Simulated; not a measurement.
## Polymorphs of TiWSe3

Method: DFT PBE, scalar-relativistic, plane waves, PAW. All cells share a 420 eV cutoff and Γ-centred k meshes spaced at most about 0.3 Å⁻¹ (about 0.25 or finer for metals, 2π included). Spin is collinear in cells that carry moments; the others ran without spin or lost their moments.

Formation energies are uncorrected and refer to the elements' standard structures at the same level.

All energies are static (0 K, no zero-point motion). The comparison covers the computed candidates alone. Weakly bound directions are ill-defined at this level, which has no dispersion term (P4mm), and this can change margins and order among such cells. Spin–orbit coupling, which can matter for W, is left out. The reference form of Se is held partly by dispersion forces, which this level lacks. The magnetic state reached may not be the lowest.

Invented guesses were relaxed alike, and ends that match in structure, energy and magnetic state were merged. ΔE counts from the first row. Coordination counts Se atoms around Ti and W (those within 1.25 times the shortest such distance or 1.15 times the sum of covalent radii, 1.27 where that leaves under three; the shortest distance is added where it exceeds 1.18 times the sum of covalent radii). The ends were matched against large subsets of the Crystallography Open Database and the Materials Project, so a missing match doesn't prove that a structure is unreported.

```json
{"#": "1", "reached from": "PrBPt3 type (P4mm)", "type and space group": "P4mm (No. 99)", "atoms": "5", "Å³/atom": "23.5", "coordination": "Ti 4, W 5", "ΔE (meV/atom)": "0", "gap on mesh (eV)": "0.00", "moments": "none", "in databases": "no match"}
{"#": "2", "reached from": "Ce3InC type (Pm-3m)", "type and space group": "cubic perovskite, Pm-3m (No. 221)", "atoms": "5", "Å³/atom": "24.0", "coordination": "Ti 12 from 3.5 Å, W 6", "ΔE (meV/atom)": "426", "gap on mesh (eV)": "0.00", "moments": "parallel, 2.1 μB", "in databases": "no match"}
{"#": "3", "reached from": "Tm3InN type (Pm-3m)", "type and space group": "cubic perovskite, Pm-3m (No. 221)", "atoms": "5", "Å³/atom": "23.4", "coordination": "Ti 6, W 12 from 3.5 Å", "ΔE (meV/atom)": "636", "gap on mesh (eV)": "0.00", "moments": "parallel, 3.6 μB, with smaller opposite ones on Se", "in databases": "no match"}
{"#": "4", "reached from": "RbCuBr3 type (Pm-3m)", "type and space group": "cubic perovskite, Pm-3m (No. 221)", "atoms": "5", "Å³/atom": "22.0", "coordination": "Ti 6, W 12 from 3.4 Å", "ΔE (meV/atom)": "831", "gap on mesh (eV)": "0.00", "moments": "none", "in databases": "no match"}
```

The lowest: Space group P4mm (No. 99), tetragonal, a = 3.680 Å, c = 8.693 Å. Around Ti lie 4 Se at 2.81 Å and 4 W at 3.00 Å; W is surrounded by 5 Se at 2.54–2.64 Å and 4 Ti at 3.00 Å; Se on a site of symmetry 2mm has 4 Se at 2.60 Å and 2 W at 2.64 Å; Se on a site of symmetry 4mm has 1 W at 2.54 Å and 4 Ti at 2.81 Å. Its energy over the elements is +0.02 eV/atom. The formation energy is too near zero to say whether this cell lies below the elements. An observed structure of this formula, if there is one, may be missing.

```xyz
5
Lattice="3.6798 0.0000 0.0000 0.0000 3.6798 0.0000 0.0000 0.0000 8.6926" Properties=species:S:1:pos:R:3 pbc="T T T"
Ti    0.0000    0.0000    7.9977
W     1.8399    1.8399    6.5134
Se    0.0000    1.8399    4.6165
Se    1.8399    0.0000    4.6165
Se    1.8399    1.8399    0.3570
```

The second: Space group Pm-3m (No. 221), cubic, a = 4.933 Å. Ti has 12 Se at 3.49 Å; Se has 2 W at 2.47 Å, 4 Ti at 3.49 Å and 8 Se at 3.49 Å; W is surrounded by 6 Se at 2.47 Å. Counting Se atoms around Ti and W, the first has Ti 4, W 5 and the second has Ti 12 from 3.5 Å, W 6. The first holds Se–Se nets (shortest 2.60 Å); in the second the shortest Se–Se distance is 3.49 Å. Cells relaxed within their symmetry can be saddle points. Some structure types and database cells were kept out of the candidates from the start, so a known form may be missing.
